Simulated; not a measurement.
# ThP: finding the volume of zero pressure

One table from this session's results is given with a row withheld; the runs are named, their logs left out.

Method: DFT r2SCAN, scalar-relativistic, plane waves, PAW.

## The system as given

The structure is cubic, space group Fm-3m (No. 225). The conventional cell has a = 5.923 Å, b = 5.923 Å, c = 5.923 Å, α = 90.00°, β = 90.00°, γ = 90.00°. Th (site symmetry m-3m) has 6 P at 2.96 Å as nearest neighbours. P (site symmetry m-3m) has 6 Th at 2.96 Å as nearest neighbours.

Structure file:

```
CELL_PARAMETERS angstrom
0.00000 2.96127 2.96127
2.96127 0.00000 2.96127
2.96127 2.96127 0.00000
ATOMIC_POSITIONS crystal
Th 0.50000 0.50000 0.50000
P 0.00000 0.00000 0.00000
```

Set-up of the first run:

Contents of input.yaml:

```yaml
crystal:
  lattice:
    - [0.0, 2.9612710636, 2.9612710636]
    - [2.9612710636, 0.0, 2.9612710636]
    - [2.9612710636, 2.9612710636, 0.0]
  atoms:
    - { symbol: Th, position: [0.5, 0.5, 0.5] }
    - { symbol: P, position: [0.0, 0.0, 0.0] }
basis:
  ecutwfc: 500
kpoints:
  mp_grid: { grid: [6, 6, 6] }
hamiltonian:
  xc: r2scan
scf:
  occupations: { method: gaussian, width: 0.1 }
output:
  forces: true
  stress: true
  eigenvalues: true
```

The run is started by

```bash
$ dft run input.yaml --threads 2 --pin off --max-ram 5632MiB --backend cpu --events-out ev --progress --plain --runs-dir out
```

Steps of the session up to this table: Coarse mesh, 25.97 Å³/atom; Coarse mesh, 25.45 Å³/atom; Coarse mesh, 25.27 Å³/atom; Fine mesh, 25.27 Å³/atom; Fine mesh, 25.16 Å³/atom; Fine mesh, 25.26 Å³/atom.

One of the session's tables, all rows but one given; the rest of the session is left out.

It belongs to the step «Pressure against volume». 

```
    mesh  volume (Å³/atom)  pressure (GPa)
   6×6×6            25.968           -3.01
   6×6×6            25.446           -0.82
   6×6×6            25.266            0.00
12×12×12            25.266           -0.03
12×12×12            25.165               ?
12×12×12            25.259            0.00
```

**Question.** Estimate the row for 12×12×12, 25.165.

As computed: pressure (GPa): 0.44. In the column «pressure (GPa)» it is the highest.

Time and hardware: 6 timed runs behind this (r2SCAN single point; inputs of 2 atoms) needed 1.4 to 4.3 s of wall time each (median 2.8 s), on 2 threads of Arm Neoverse V2. The hosts were shared, so the times are rough. The program was a development build.
